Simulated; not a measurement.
A WS₂ bilayer, stacking AA, relaxed with r2SCAN+rVV10. The sheet's in-plane cell has a = 3.169 Å, b = 3.169 Å (γ = 120.0°), and its outermost atoms lie 9.98 Å apart along the normal. W is surrounded by 6 S at 2.41 Å; S is surrounded by 3 W at 2.41 Å.

```cif
data_structure
_symmetry_space_group_name_H-M 'P 1'
_symmetry_Int_Tables_number 1
_cell_length_a 3.1689
_cell_length_b 3.1689
_cell_length_c 43.9001
_cell_angle_alpha 90.000
_cell_angle_beta 90.000
_cell_angle_gamma 120.000
_cell_volume 381.77
loop_
_atom_site_label
_atom_site_type_symbol
_atom_site_fract_x
_atom_site_fract_y
_atom_site_fract_z
_atom_site_occupancy
W1 W 0.33333 0.66667 0.24088 1
S1 S 0.66667 0.33333 0.27649 1
S2 S 0.66667 0.33333 0.20529 1
W2 W 0.33333 0.66667 0.39693 1
S3 S 0.66667 0.33333 0.43253 1
S4 S 0.66667 0.33333 0.36133 1
```
The sheet repeats along a and b alone.

The questions ask for values computed with a plane-wave code on this geometry. Spin-unpolarised throughout. Whether this structure exists isn't addressed.

Given (12×12×1 mesh): LDA gives an indirect gap of 1.62 eV, from Γ to K; the least direct gap is 1.82 eV at K.

(1) How does the gap change from LDA to PBE (12×12×1)?

(2) What does PBE0 give for the gap (6×6×1 mesh)?

(3) Estimate the gap with LC-ωPBE on 6×6×1.

Answers

(1) PBE gives an indirect gap of 1.65 eV, from Γ to K; the least direct gap is 1.84 eV at K. The gap differs by +0.03 eV from LDA's.

(2) PBE0 gives an indirect gap of 2.82 eV, from Γ to K; the least direct gap is 2.99 eV at K. The gap differs by +1.20 eV from LDA's.

(3) With LC-ωPBE the valence top lies at Γ and the conduction bottom at K, 6.08 eV higher; the smallest vertical gap, at K, is 6.18 eV. The gap differs by +4.46 eV from LDA's.

Spin-orbit coupling is left out, which matters wherever the heavy atoms make up the band edges.

The meshes of the hybrids are coarse, so their gaps aren't converged to the digits shown.

Time and hardware: 6 timed runs behind this (inputs of 6 atoms) needed 18 s to 5.9 min of wall time each (median 3.7 min), on 4 threads of Intel Xeon at 2.5 GHz (Skylake/Cascade Lake). For example: LDA single point, 18 s; PBE band structure, 23 s; LC-wPBE single point, 4.5 min; r2SCAN+rVV10 relaxation, 5.6 min; PBE0 single point, 5.9 min. Launch command: `dft run input.yaml --threads 4 --pin off --max-ram 7372MiB --backend cpu --events-out ev --progress --plain --runs-dir out`. Each time covers all that its run computed. The hosts were shared, so the times are rough. The program was a development build.
